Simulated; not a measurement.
# N started in the widest void in wurtzite AlN, 97 atoms, charge 0

All numbers come from an electronic-structure code (PAW, plane waves, no spin–orbit coupling) at the single k point (¼, ¼, ¼) without its symmetry partners. The atoms were relaxed with PBEsol in a fixed cell; other functionals are single points on those atoms unless said otherwise. The valence top and gap of the host come from its small cell on a dense mesh, with the band extrema sought between the mesh points, lined up by the mean potential, PBEsol gap 4.09 eV, HSE06 gap 5.54 eV.

Relaxed structure:

```xyz
97
Lattice="9.3414 0.0000 0.0000 0.0000 10.7866 0.0000 0.0000 0.0000 9.9671" Properties=species:S:1:pos:R:3 pbc="T T T"
Al    1.5541    0.9016    2.4850
Al    1.5541    0.8769    7.4673
Al    9.3347    3.6001    2.4825
Al    0.0527    3.5590    7.4933
Al    4.6678    0.8988    2.4835
Al    4.6601    0.9129    7.4626
Al    3.1143    3.5995    2.4826
Al    3.0561    3.5590    7.4928
Al    1.5540    6.2997    2.4802
Al    1.5544    6.2896    7.4564
Al    0.0005    8.9924    2.4784
Al    9.3354    8.9907    7.4599
Al    7.7818    0.8991    2.4834
Al    7.7900    0.9128    7.4627
Al    6.2246    3.5866    2.4362
Al    6.2251    3.5905    7.4798
Al    4.6601    6.3005    2.4329
Al    4.6629    6.2984    7.4763
Al    3.1079    8.9920    2.4787
Al    3.1147    8.9907    7.4600
Al    7.7895    6.3009    2.4329
Al    7.7869    6.2990    7.4768
Al    6.2250    8.9894    2.4767
Al    6.2250    9.0732    7.4901
Al    9.3380    1.8030    4.9698
Al    0.0014    1.7924    0.0013
Al    3.1118    1.8025    4.9699
Al    3.1072    1.7924    0.0012
Al    1.5536    4.4967    4.9665
Al    1.5544    4.5010    0.0076
Al    0.0138    7.2072    4.9645
Al    0.0043    7.1977    9.9453
Al    6.2251    1.7748    4.9661
Al    6.2251    1.7913    9.9498
Al    4.6801    4.5032    4.9581
Al    4.6614    4.4920    9.9418
Al    3.0951    7.2072    4.9646
Al    3.1045    7.1975    9.9450
Al    1.5544    9.9001    4.9706
Al    1.5544    9.8863    9.9558
Al    7.7679    4.5041    4.9590
Al    7.7888    4.4924    9.9418
Al    6.2248    7.1830    4.9554
Al    6.2251    7.2061    9.9383
Al    4.6667    9.8849    4.9685
Al    4.6610    9.8972    9.9636
Al    7.7839    9.8849    4.9686
Al    7.7891    9.8972    9.9636
N     9.3386    1.7991    1.8995
N     0.0118    1.7865    6.8745
N     3.1110    1.7989    1.8994
N     3.0966    1.7863    6.8747
N     1.5539    4.5006    1.9039
N     1.5543    4.4935    6.8713
N     0.0098    7.2024    1.8716
N     9.3368    7.1922    6.8691
N     6.2249    1.7819    1.8760
N     6.2253    1.8023    6.8726
N     4.6642    4.4943    1.8734
N     4.5939    4.4507    6.9543
N     3.0983    7.2021    1.8716
N     3.1135    7.1920    6.8691
N     1.5543    9.8937    1.8899
N     1.5544    9.8772    6.8725
N     7.7850    4.4949    1.8734
N     7.8566    4.4511    6.9548
N     6.2250    7.1992    1.8702
N     6.2251    7.2898    6.9548
N     4.6647    9.8894    1.8956
N     4.6597    9.9087    6.8720
N     7.7853    9.8896    1.8954
N     7.7907    9.9086    6.8721
N     1.5540    0.9076    4.3847
N     1.5540    0.8948    9.3699
N     9.3335    3.6005    4.3854
N     0.0135    3.5868    9.3857
N     4.6627    0.8919    4.3852
N     4.6626    0.9040    9.3642
N     3.1145    3.5998    4.3853
N     3.0949    3.5865    9.3852
N     1.5542    6.2961    4.3834
N     1.5541    6.2894    9.3567
N     0.0047    9.0007    4.3815
N     9.3381    8.9937    9.3609
N     7.7871    0.8917    4.3850
N     7.7874    0.9041    9.3643
N     6.2249    3.5245    4.3152
N     6.2251    3.5924    9.3753
N     4.6072    6.3318    4.3119
N     4.6651    6.2967    9.3724
N     3.1039    9.0008    4.3817
N     3.1119    8.9937    9.3609
N     7.8428    6.3320    4.3123
N     7.7852    6.2970    9.3725
N     6.2252    8.9886    4.3822
N     6.2250    9.0168    9.3819
N     6.2248    5.4032    5.8215
```

Chemical potentials μ are those of reference phases of the elements at zero temperature by the same functional (the usual solids, diamond for C, grey Sn, and the molecules H2, N2, O2, F2, Cl2, Br2 and S8).

```
functional  E(defect) − E(host) − Σ nμ + q·E_VBM (eV)  monopole (eV)  alignment (eV)  formation energy at E_F = VBM (eV)  moment (μB)            wall time, shared host
    PBEsol                                       7.33           0.00            0.00                                7.33          3.0  18 s on NVIDIA H100 (relaxation)
     HSE06                                       8.11           0.00            0.00                                8.11          3.0              100 s on NVIDIA H100
```

HSE06 one-electron levels near the gap (the ten most localised at most), from the host's valence top:

| level (eV) | spin | filling | atoms sharing it | element of the atom with most weight |
| --- | --- | --- | --- | --- |
| -0.27 | down | 1.00 | 57.7 | spread |
| -0.24 | up | 1.00 | 59.7 | spread |
| -0.18 | down | 1.00 | 58.6 | spread |
| 0.24 | up | 1.00 | 8.0 | N |
| 0.25 | up | 1.00 | 8.8 | N |
| 0.27 | up | 1.00 | 7.5 | N |
| 3.28 | down | 0.00 | 4.3 | N |
| 3.30 | down | 0.00 | 4.3 | N |
| 3.70 | down | 0.00 | 3.6 | N |

All elements are taken at their own reference at once; growth conditions shift these energies, within the limits that competing phases set.

One k point and a cell of this size can leave errors of several tenths of an eV in such numbers.
